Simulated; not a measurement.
## An added Cu started as a split pair with a Cu atom in chalcopyrite CuGaSe2, 65 atoms, charge +1

All numbers come from an electronic-structure code (PAW, plane waves, no spin–orbit coupling) at the single k point (¼, ¼, ¼) without its symmetry partners. The atoms were relaxed with PBEsol in a fixed cell; other functionals are single points on those atoms unless said otherwise. The valence top and gap of the host come from the perfect supercell at Γ, which can miss a band edge that doesn't fold there, PBEsol gap 0.10 eV, HSE06 gap 1.39 eV. The charge correction uses an assumed dielectric constant of 11.

Relaxed structure:

```yaml
crystal:
  lattice:
    - [11.13973, -0.00011, -0.00002]
    - [-0.00011, 11.13973, -0.00002]
    - [-0.00002, -0.00002, 11.07085]
  atoms:
    - { symbol: Cu, position: [0.99787, 0.00270, 0.99958] }
    - { symbol: Cu, position: [0.00150, 0.50326, 0.00174] }
    - { symbol: Cu, position: [0.50522, 0.99898, 0.99631] }
    - { symbol: Cu, position: [0.49983, 0.50358, 0.00125] }
    - { symbol: Cu, position: [0.00046, 0.25216, 0.25140] }
    - { symbol: Cu, position: [0.00067, 0.75038, 0.25056] }
    - { symbol: Cu, position: [0.42638, 0.08038, 0.17821] }
    - { symbol: Cu, position: [0.50287, 0.75047, 0.25261] }
    - { symbol: Cu, position: [0.25221, 0.00223, 0.75084] }
    - { symbol: Cu, position: [0.25139, 0.50043, 0.75153] }
    - { symbol: Cu, position: [0.75173, 0.00283, 0.75165] }
    - { symbol: Cu, position: [0.75225, 0.50326, 0.75020] }
    - { symbol: Cu, position: [0.24451, 0.26123, 0.50280] }
    - { symbol: Cu, position: [0.25166, 0.75137, 0.50404] }
    - { symbol: Cu, position: [0.75301, 0.25212, 0.50398] }
    - { symbol: Cu, position: [0.74947, 0.75446, 0.50067] }
    - { symbol: Cu, position: [0.50829, 0.26337, 0.25415] }
    - { symbol: Ga, position: [0.99994, 0.00327, 0.50443] }
    - { symbol: Ga, position: [0.00038, 0.50433, 0.50121] }
    - { symbol: Ga, position: [0.50302, 0.00260, 0.50295] }
    - { symbol: Ga, position: [0.50110, 0.50442, 0.50245] }
    - { symbol: Ga, position: [0.23633, 0.99865, 0.25549] }
    - { symbol: Ga, position: [0.25160, 0.50492, 0.25093] }
    - { symbol: Ga, position: [0.75581, 0.00075, 0.25377] }
    - { symbol: Ga, position: [0.75183, 0.50458, 0.25077] }
    - { symbol: Ga, position: [0.25164, 0.25148, 0.00219] }
    - { symbol: Ga, position: [0.24747, 0.75169, 0.99414] }
    - { symbol: Ga, position: [0.75566, 0.26083, 0.99385] }
    - { symbol: Ga, position: [0.75225, 0.75087, 0.00180] }
    - { symbol: Ga, position: [0.00366, 0.25386, 0.75054] }
    - { symbol: Ga, position: [0.00024, 0.75195, 0.75017] }
    - { symbol: Ga, position: [0.50135, 0.25231, 0.75071] }
    - { symbol: Ga, position: [0.50111, 0.75216, 0.75032] }
    - { symbol: Se, position: [0.11736, 0.12629, 0.12420] }
    - { symbol: Se, position: [0.12227, 0.62792, 0.12429] }
    - { symbol: Se, position: [0.63272, 0.12915, 0.12407] }
    - { symbol: Se, position: [0.62117, 0.62649, 0.12502] }
    - { symbol: Se, position: [0.13159, 0.12767, 0.62567] }
    - { symbol: Se, position: [0.12980, 0.62613, 0.62725] }
    - { symbol: Se, position: [0.63075, 0.12744, 0.62696] }
    - { symbol: Se, position: [0.63049, 0.62824, 0.62590] }
    - { symbol: Se, position: [0.37982, 0.37797, 0.12629] }
    - { symbol: Se, position: [0.37519, 0.87183, 0.12881] }
    - { symbol: Se, position: [0.88067, 0.37857, 0.12676] }
    - { symbol: Se, position: [0.88074, 0.87605, 0.12579] }
    - { symbol: Se, position: [0.37191, 0.13256, 0.38095] }
    - { symbol: Se, position: [0.37582, 0.63183, 0.37695] }
    - { symbol: Se, position: [0.87701, 0.13181, 0.37778] }
    - { symbol: Se, position: [0.87469, 0.63260, 0.37660] }
    - { symbol: Se, position: [0.12295, 0.37631, 0.37259] }
    - { symbol: Se, position: [0.12092, 0.86820, 0.38051] }
    - { symbol: Se, position: [0.63000, 0.37655, 0.38027] }
    - { symbol: Se, position: [0.62461, 0.87438, 0.37436] }
    - { symbol: Se, position: [0.37584, 0.12231, 0.87561] }
    - { symbol: Se, position: [0.37526, 0.62246, 0.87376] }
    - { symbol: Se, position: [0.87579, 0.12473, 0.87321] }
    - { symbol: Se, position: [0.87601, 0.62246, 0.87536] }
    - { symbol: Se, position: [0.37226, 0.37693, 0.62531] }
    - { symbol: Se, position: [0.37233, 0.87709, 0.62537] }
    - { symbol: Se, position: [0.87326, 0.37743, 0.62607] }
    - { symbol: Se, position: [0.87031, 0.87664, 0.62596] }
    - { symbol: Se, position: [0.12674, 0.38080, 0.87780] }
    - { symbol: Se, position: [0.12344, 0.88298, 0.87354] }
    - { symbol: Se, position: [0.62388, 0.38430, 0.87362] }
    - { symbol: Se, position: [0.62802, 0.87872, 0.87493] }
```

Chemical potentials μ are those of reference phases of the elements at zero temperature by the same functional (the usual solids, diamond for C, grey Sn, and the molecules H2, N2, O2, F2, Cl2, Br2 and S8).

| functional | E(defect) − E(host) − Σ nμ + q·E_VBM (eV) | monopole (eV) | alignment (eV) | formation energy at E_F = VBM (eV) | moment (μB) | wall time, shared host |
| --- | --- | --- | --- | --- | --- | --- |
| PBEsol | 1.05 | 0.17 | 0.10 | 1.32 | 0 (no spin) | 46 s on NVIDIA H100 (relaxation) |
| HSE06 | 0.46 | 0.17 | 0.11 | 0.74 | 0 (no spin) | 95 s on NVIDIA H100 |

HSE06 one-electron levels near the gap (the ten most localised at most), from the host's valence top, not corrected for the charge's images:

```csv
level (eV),spin,filling,atoms sharing it,element of the atom with most weight
-0.20,both,2.00,53.6,spread
-0.15,both,2.00,51.7,spread
```

All elements are taken at their own reference at once; growth conditions shift these energies, within the limits that competing phases set.

The runs had no spin; a d shell or close levels can favour a state with a moment.

One k point and a cell of this size can leave errors of several tenths of an eV in such numbers.
